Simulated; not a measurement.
# Equation of state of magnesium, bcc

The calculation used DFT, PBEsol, plane waves (420 eV) with PAW, scalar-relativistic. The PAW files were generated under PBE, with cores re-solved for the functional.

The cell is scaled uniformly from the relaxed one, with fractional coordinates and shape fixed. Energies are extrapolated to zero smearing, pressures are those at the given smearing. Magnetic state: spin not included.

```
V (Å³/atom)  E − E₀ (meV/atom)  P (GPa)
     19.779               46.2     6.09
     20.678               19.1     3.66
     21.577                4.5     1.67
     22.476                0.0     0.04
     23.375                3.8    -1.29
     24.274               14.4    -2.38
     25.173               30.6    -3.27
```

**Question.** Fit a third-order Birch-Murnaghan equation.

**Answer.** V₀ = 22.48 Å³/atom, B₀ = 37 GPa, B₀′ = 4.0.

Time and hardware: 7 timed runs behind this (PBEsol equation of state) took 0.4 to 0.6 s of wall time each (median 0.46 s), on 2 threads of Intel Xeon 6975P-C (Granite Rapids). The hosts were shared, so the times are rough. The program was a development build.
